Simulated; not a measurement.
The calculation used DFT PBE, scalar-relativistic, plane waves, PAW. Settings: cutoff 420 eV, Γ-centred meshes spaced at most about 0.3 Å⁻¹, and about 0.25 Å⁻¹ or finer for metals (2π included), Gaussian smearing. No spin polarisation.

All energies are static (0 K, no zero-point motion).

Problem. Order these relaxed structures of In₃B₂H₃ by energy, lowest first, with the energy over the lowest of them.
1.

```
In B H
1.0
     3.11753    0.00000    0.00000
    -0.26053    4.92317    0.00000
    -1.24413   -2.44429    8.12914
In B H
3 2 3
Direct
  0.03093 0.94768 0.23421
  0.79847 0.73801 0.80220
  0.39050 0.33246 0.99291
  0.40227 0.52923 0.51746
  0.93211 0.68733 0.51800
  0.92703 0.93658 0.52280
  0.61664 0.54731 0.39625
  0.40204 0.28139 0.51617
```

2.

```
In B H
1.0
     2.28168   -2.70802    0.00000
     2.28168    2.70802    0.00000
     0.00000    0.00000    9.33552
In B H
3 2 3
Direct
  0.00000 0.00000 0.75676
  0.00000 0.00000 0.24324
  0.50000 0.50000 0.00000
  0.67667 0.67667 0.50000
  0.32333 0.32333 0.50000
  0.50000 0.00000 0.50000
  0.00000 0.50000 0.50000
  0.00000 0.00000 0.50000
```

3.

```
In B H
1.0
     2.89154   -4.69543    0.00000
     2.89154    4.69543    0.00000
     0.00000    0.00000    4.86186
In B H
3 2 3
Direct
  0.83077 0.16923 0.50000
  0.16923 0.83077 0.50000
  0.50000 0.50000 0.00000
  0.13086 0.13086 0.00000
  0.86914 0.86914 0.00000
  0.32530 0.32530 0.50000
  0.67470 0.67470 0.50000
  0.50000 0.50000 0.50000
```

4.

```
In B H
1.0
     6.24078    0.00000    0.00000
    -3.12039    5.40468    0.00000
     0.00000    0.00000    5.20883
In B H
3 2 3
Direct
  0.49494 0.50506 0.00000
  0.49494 0.98988 0.00000
  0.01012 0.50506 0.00000
  0.66667 0.33333 0.33702
  0.66667 0.33333 0.66298
  0.56725 0.43275 0.50000
  0.56725 0.13449 0.50000
  0.86551 0.43275 0.50000
```

Solution. 1 (0 meV/atom), 2 (351 meV/atom), 4 (387 meV/atom), 3 (559 meV/atom). Forms: cell 1 P1; cell 2 Cmmm; cell 4 P-6m2; cell 3 Cmmm. Cell 1 holds B–B chains (shortest 1.70 Å); cell 2 holds B–B pairs (shortest 1.61 Å); cell 4 holds B–B pairs (shortest 1.70 Å); cell 3 holds B–B pairs (shortest 1.51 Å). Origin: cell 1, invented, then shaken at random and relaxed again; cell 2, cell 3 and cell 4, invented. Even the lowest of the cells shown lies +0.15 eV/atom against the elements.

With hydrogen, zero-point motion can shift such differences by 10 meV/atom or more. Cells relaxed within their symmetry can be saddle points. Some candidate types were left out of the draw beforehand, so a known form may be missing.
